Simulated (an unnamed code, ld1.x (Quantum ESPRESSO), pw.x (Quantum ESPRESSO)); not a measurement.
## Equation-of-state test of one PAW potential (fluorine (F))

fluorine (F), PAW, made with ld1.x (Quantum ESPRESSO) 7.5 (PBE, scalar-relativistic). Core [He], reference 2s2 2p4 (charge +1). Waves: 2s (bound): rcut 0.50, rcutus 0.70 bohr; 2s channel at -2.85 Ry: rcut 0.50, rcutus 0.70 bohr; 2p (bound): rcut 1.85, rcutus 2.05 bohr; 2p channel at -0.95 Ry: rcut 1.85, rcutus 2.05 bohr. Local part: all-electron potential smoothed inside 0.65 bohr (lloc = -2). Core correction: a·sin(br)/r model core inside 0.70 bohr. Augmentation charge: PSQ, inside the norm-conserving radii.

Crystal test: bcc F in pw.x 7.5, no spin, 17³ k-points, Fermi–Dirac smearing 0.01 Ry, cutoffs 110/900 Ry. The lattice is a test structure that the element need not adopt, and mesh and smearing are coarse.

pw.x input:

```
&control
  calculation='scf', prefix='x', pseudo_dir='./', outdir='./tmp', tstress=.true., disk_io='none'
/
&system
  ibrav=0, nat=1, ntyp=1, ecutwfc=110, ecutrho=900, nbnd=11,
  occupations='smearing', smearing='fd', degauss=0.01
/
&electrons
  conv_thr=1e-09, mixing_beta=0.4, electron_maxstep=70
/
ATOMIC_SPECIES
F 1.0 F.UPF
CELL_PARAMETERS angstrom
  -1.37197683 1.37197683 1.37197683
  1.37197683 -1.37197683 1.37197683
  1.37197683 1.37197683 -1.37197683
ATOMIC_POSITIONS crystal
F 0.0000 0.0000 0.0000
K_POINTS automatic
17 17 17 0 0 0
```

```bash
pw.x < F.scf.in > F.scf.out
```

Problem. How does the run end?

Solution. Failed (cdiaghg: S matrix not positive definite). The atomic test gives a lowest overlap eigenvalue of -1.61 in the p channel. The ghost test of this file was not conclusive. Its overlap operator is not positive definite. Atomic configuration tests: 5 of 7 tests not solved or not reliable. The logarithmic derivative shows an extra or strongly shifted pseudo pole above the reference energy (p near -0.24 Ry). The log shows:

```
Message from routine setup:
     using ibrav=0 with symmetry is DISCOURAGED, use correct ibrav instead
     lattice parameter (alat)  =       4.4906  a.u.
     unit-cell volume          =      69.7103 (a.u.)^3
     number of electrons       =         7.00
     number of Kohn-Sham states=           11
     kinetic-energy cutoff     =     110.0000  Ry
     charge density cutoff     =     900.0000  Ry
     scf convergence threshold =      1.0E-09
     Exchange-correlation= SLA  PW   PBX  PBC
     number of k points=   165  Fermi-Dirac smearing, width (Ry)=  0.0100
     iteration #  1     ecut=   110.00 Ry     beta= 0.40
     Error in routine cdiaghg (32):
     S matrix not positive definite
```
